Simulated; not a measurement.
## Convergence of VO

```
V O
1.0
     0.00000    2.12274    2.12274
     2.12274    0.00000    2.12274
     2.12274    2.12274    0.00000
V O
1 1
Cartesian
  0.0000 0.0000 0.0000
  2.1227 2.1227 2.1227
```

Atoms are numbered in the order listed.

The structure comes from a relaxation in the same program, started in the rocksalt type, and has space group Fm-3m. Whether it is a known phase or the ground state wasn't checked.

Semilocal functionals without U often leave such compounds metallic or with too small a gap, and the real magnetic order may differ.

The magnetic state is the one reached from the start moments; no search over orders was made, so it needn't be the ground state.

Theory: DFT, PBE, PAW with the program's default frozen-core files, scalar-relativistic.

Sampling and basis: a Γ-centred 13×13×13 k mesh, Fermi–Dirac smearing of 0.03 eV, cutoff 420 eV, spin-polarised from start moments V1 1.5 μB. One setting is then changed at a time.

P includes the program's estimate of the Pulay (finite-basis) term, listed apart; without it the pressure would be far more sensitive to the cutoff.

```tsv
PAW cutoff (eV)	free energy less the base's (meV/atom)	P (GPa)	Pulay term in P (GPa)	moment (μB)
420 (base)	0.0	-0.03	0.70	1.759
200	6208	-26.62	372.05	0.038
250	1570	-9.63	125.62	1.899
300	327	0.60	37.72	1.794
500	-3.7	-0.04	0.05	1.760
800	-4.9	-0.05	0.02	1.760
```

Cost: 6 timed runs behind this (inputs of 2 atoms) took 3.5 to 25 s of wall time each (median 4.8 s), on one thread (processor not recorded). The program was a development build.
